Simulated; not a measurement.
# A defect in a wire: Al wire along [110], 4 atoms a period, Ni in place of one Al

Aim: how much does this defect scatter, and at which energies?

Program: an electronic-structure code. Level of theory: DFT PBE, plane waves, PAW; relaxation of a wire's period, in the first sound run; inputs show where later runs differ. Results are calculated unless marked as measured.

Report form: the programs' logs are mostly left out.

## (1) Set-up

The cell holds 4 atoms: 4 Al. Its edges and angles: a = 10.840 Å, b = 9.657 Å, c = 2.857 Å, α = 90.0°, β = 90.0°, γ = 90.0°. Vacuum lies along a and b. The structure's axis is c.

## (2) Relaxing the period

Band widths follow the bond lengths, so the wire is relaxed first. The atoms and the third cell vector are free; the box across stays fixed as vacuum. A Fermi-Dirac smearing is set since the result may be a metal. The pressure printed is a third of the stress's trace over the whole box, vacuum included; only the stress along the axis is relaxed.

File input.yaml:

```yaml
crystal:
  lattice:
    - [10.84, 0.0, 0.0]
    - [0.0, 9.657, 0.0]
    - [0.0, 0.0, 2.856711396]
  atoms:
    - { symbol: Al, position: [0.313653137, 0.499985057, 0.0] }
    - { symbol: Al, position: [0.686346863, 0.499985057, 0.0] }
    - { symbol: Al, position: [0.5, 0.352076214, 0.5] }
    - { symbol: Al, position: [0.5, 0.6478939, 0.5] }
kpoints:
  mp_grid: { grid: [1, 1, 29] }
scf:
  occupations: { method: fermi_dirac, width: 0.05 }
hamiltonian:
  xc: pbe
relax:
  cell: { fix: [a, b, alpha, beta, gamma] }
  max_steps: 60
```

Run with:

```
$ dft run input.yaml --threads 4 --pin off --max-ram 16384MiB --backend cpu --events-out ev --progress --plain --runs-dir out
```

It took 7.7 s on 4 threads of Arm Neoverse V1, shared host; peak memory 0.51 GiB.

Step by step:

```
step  energy less that of the first step (eV)  largest force component (eV/Å)  pressure (GPa)  volume (Å³)
   1                                   0.0000                          0.2504           -1.41       299.05
   2                                  -0.2681                          0.0741           -0.74       284.45
   3                                  -0.3909                          0.2460           -0.25       269.86
   4                                  -0.1955                          1.4033            1.56       264.15
   5                                  -0.4005                          0.0557            0.00       269.10
   6                                  -0.4024                          0.0161           -0.03       269.77
   7                                  -0.4025                          0.0014           -0.02       269.88
  8*                                  -0.4015                          0.0015           -0.03       269.88
```

Relaxation steps marked * repeat the geometry before them on a plane-wave basis chosen anew for their cell, so energy and pressure can jump there. Relaxation step 4 was tried and not accepted.

Forces are held to the 8 operations that the run works with; a distortion that breaks them can't arise in this run.

```
cell as run  before  after  change
      c (Å)   2.857  2.578  -9.8 %
```

The atoms that moved most (Å, along periodic axes as changes of fractional coordinates times the final cell, across vacuum about the mean position):

```
atom      dx      dy     dz  length
 Al2   0.044   0.000  0.000   0.044
 Al1  -0.044   0.000  0.000   0.044
 Al3   0.000   0.025  0.000   0.025
 Al4   0.000  -0.025  0.000   0.025
```

The relaxed structure:

```cif
data_structure
_symmetry_space_group_name_H-M 'P 1'
_symmetry_Int_Tables_number 1
_cell_length_a 10.8400
_cell_length_b 9.6570
_cell_length_c 2.5781
_cell_angle_alpha 90.000
_cell_angle_beta 90.000
_cell_angle_gamma 90.000
_cell_volume 269.88
loop_
_atom_site_label
_atom_site_type_symbol
_atom_site_fract_x
_atom_site_fract_y
_atom_site_fract_z
_atom_site_occupancy
Al1 Al 0.30957 0.49999 0.00000 1
Al2 Al 0.69043 0.49999 0.00000 1
Al3 Al 0.50000 0.35468 0.50000 1
Al4 Al 0.50000 0.64529 0.50000 1
```

Numbers from this step:

* energy at zero smearing: -2147.2530 eV
* cell length along the wire: 2.578 Å

The cell's length comes to 2.578 Å with spin left out.

## (3) The perfect wire

This step: DFT PBE, plane waves, PAW; channels and complex bands of a perfect wire.

At the relaxed period the Bloch states of the perfect wire are found at each energy: those that move forward count the open channels, and those that decay describe how a disturbance dies away inside the wire itself. An energy step of 0.035 eV is under the 0.039 eV that the program asks for its thermal average at 300 K.

File input.yaml:

```yaml
crystal:
  lattice:
    - [10.84, 0.0, 0.0]
    - [0.0, 9.657, 0.0]
    - [0.0, 0.0, 2.5781267298]
  atoms:
    - { symbol: Al, position: [0.309573755, 0.499985057, 0.0] }
    - { symbol: Al, position: [0.690426245, 0.499985057, 0.0] }
    - { symbol: Al, position: [0.5, 0.354680823, 0.5] }
    - { symbol: Al, position: [0.5, 0.645289291, 0.5] }
kpoints:
  mp_grid: { grid: [1, 1, 32] }
scf:
  occupations: { method: fermi_dirac, width: 0.05 }
hamiltonian:
  xc: pbe
output:
  transmission:
    e_range: [-1.26, 1.26]
    de: 0.035
    kmesh: [1, 1]
    reduced_basis: true
    leads: [[0, 0]]
basis:
  ecutwfc: "350 eV"
```

Run time: 32 s. Hardware: 4 threads; peak memory 0.79 GiB; 1.8 min of CPU time.

This step gave:

```
energy at zero smearing                                  : -2147.2294 eV
channels at the energy nearest the Fermi level, one spin : 6
conductance of the lead as this run defines it           : 5.330 G₀
band gap                                                 : 0 eV
```

The open channels of the lead, one spin by energy, zero at the Fermi level:

```
energy (eV)  open channels of the lead, one spin
      -1.26                                    2
      -1.19                                    2
      -1.12                                    2
      -1.05                                    2
      -0.98                                    2
      -0.91                                    3
      -0.84                                    3
      -0.77                                    4
      -0.70                                    4
      -0.63                                    4
      -0.59                                    4
      -0.53                                    4
      -0.46                                    4
      -0.39                                    4
      -0.32                                    6
      -0.24                                    6
      -0.17                                    6
      -0.10                                    6
      -0.04                                    6
       0.00                                    6
       0.04                                    4
       0.10                                    4
       0.17                                    4
       0.24                                    4
       0.32                                    5
       0.39                                    5
       0.46                                    5
       0.53                                    5
       0.59                                    5
       0.63                                    5
       0.70                                    7
       0.77                                    8
       0.84                                    8
       0.91                                    8
       0.98                                    8
       1.05                                    8
       1.12                                    8
       1.19                                    8
       1.26                                    7
```

The slowest values at each energy, most degenerate partners merged, listed up to 1.5 1/Å. Table of Im kz of the slowest decaying states by energy, zero at the Fermi level:

```
energy (eV)  decay 1 (Å⁻¹)  decay 2 (Å⁻¹)  decay 3 (Å⁻¹)  decay 4 (Å⁻¹)
     -1.190         0.0522         0.0749          0.078          0.275
     -1.015         0.0595         0.0753         0.0812          0.159
     -0.805        0.00838         0.0767         0.0891          0.666
     -0.595         0.0617         0.0942          0.620          0.907
     -0.385         0.0189         0.0926          0.570          0.875
     -0.210         0.0861          0.525          0.847          0.853
      0.000         0.0704          0.464          0.812          0.820
      0.210         0.0375         0.0432          0.395          0.776
      0.385         0.0461          0.326          0.744          0.754
      0.595         0.0295          0.216          0.704          0.716
      0.805          0.661          0.675          0.693          0.872
      1.015          0.616          0.632          0.651          0.840
      1.190          0.575          0.593          0.613          0.811
```

By hand: the program gives 3.9452 × 10^14 S/m² over the cell's cross-section of 104.68 Å² = 1.047 × 10^-18 m², so one cell conducts 4.130 × 10^-4 S. Divided by G0 = 2e²/h = 7.748 × 10^-5 S this is 5.33 G0, a resistance of 2.42 kΩ.

At the computed energy nearest the Fermi level there are 6 channels a spin, and the thermal average gives 5.33 G₀.

## (4) Relaxation of the scattering region

This step: DFT PBE, plane waves, PAW; relaxation of a junction in a wire, ends held.

System of this step: Al wire along [110], 4 atoms a period, Ni in place of one Al. The cell holds 36 atoms: 35 Al and 1 Ni. Cell: a = 10.840 Å, b = 9.657 Å, c = 23.203 Å, α = 90.0°, β = 90.0°, γ = 90.0°. Regions: held atoms, 24 atoms (24 Al); free atoms, 12 atoms (11 Al and 1 Ni). Vacuum lies along a and b. The structure's axis is c.

12 atoms at the defect are free to relax, while 24 stay where the perfect wire has them, so that the ends still repeat as a lead. The cutoff is set under the files' recommended one to save time.

File input.yaml:

```yaml
crystal:
  lattice:
    - [10.84, 0.0, 0.0]
    - [0.0, 9.657, 0.0]
    - [0.0, 0.0, 23.2031405679]
  atoms:
    - { symbol: Al, position: [0.309573755, 0.499985057, 0.0] }
    - { symbol: Al, position: [0.690426245, 0.499985057, 0.0] }
    - { symbol: Al, position: [0.5, 0.354680823, 0.055555556] }
    - { symbol: Al, position: [0.5, 0.645289291, 0.055555556] }
    - { symbol: Al, position: [0.309573755, 0.499985057, 0.111111111] }
    - { symbol: Al, position: [0.690426245, 0.499985057, 0.111111111] }
    - { symbol: Al, position: [0.5, 0.354680823, 0.166666667] }
    - { symbol: Al, position: [0.5, 0.645289291, 0.166666667] }
[... 24 atom lines left out ...]
    - { symbol: Al, position: [0.309573755, 0.499985057, 0.888888889] }
    - { symbol: Al, position: [0.690426245, 0.499985057, 0.888888889] }
    - { symbol: Al, position: [0.5, 0.354680823, 0.944444444] }
    - { symbol: Al, position: [0.5, 0.645289291, 0.944444444] }
magnetization:
  spin_polarized: true
kpoints:
  mp_grid: { grid: [1, 1, 2] }
scf:
  occupations: { method: fermi_dirac, width: 0.1 }
hamiltonian:
  xc: pbe
relax:
  constraints:
    - { sites: [0, 1, 2, 3, 4, 5, 6, 7, 8, 9, 10, 11, 24, 25, 26, 27, 28, 29, 30, 31, 32, 33, 34, 35] }
  f_tol: 0.06
  max_steps: 35
basis:
  ecutwfc: "350 eV"
```

It took 2.8 min on 4 threads; peak memory 3.6 GiB; 11 min of CPU time.

Step by step:

```
step  energy less that of the first step (eV)  largest force component (eV/Å)
   1                                   0.0000                          2.0443
   2                                  -0.4747                          1.6224
   3                                  -0.7562                          0.8092
   4                                  -0.8833                          0.2152
   5                                  -0.9356                          0.1147
   6                                  -0.9483                          0.0576
   7                                  -0.9539                          0.0271
   8                                  -0.9556                          0.0087
```

The atoms that moved most (Å):

```
atom     dx      dy      dz  length
Ni17  0.967   0.000   0.016   0.967
Al21  0.244   0.000  -0.168   0.296
Al13  0.210   0.000   0.203   0.292
Al19  0.187  -0.163   0.023   0.249
Al20  0.187   0.163   0.023   0.249
Al15  0.169  -0.165  -0.002   0.236
Al16  0.169   0.165  -0.002   0.236
Al24  0.041   0.019   0.029   0.054
```

This step gave:

* energy at zero smearing: -24628.2167 eV

The largest force component on a free atom ends at 0.009 eV/Å, under the limit of 0.06. Ni ends nearest to Al at 2.40 Å, Al at 2.40 Å, Al at 2.40 Å, Al at 2.40 Å, Al at 2.50 Å and Al at 2.51 Å.

[end of part 1 of 2]

[Logs are printed without paths, hosts, clocks, repeated set-up lines and the standing remarks that a program may print on its own settings, such as how far it seeks lower states.]

[Hosts, paths, dates, database ids (printed as entryN), source tags and the programs' standing remarks are cut or masked in the printed files.]
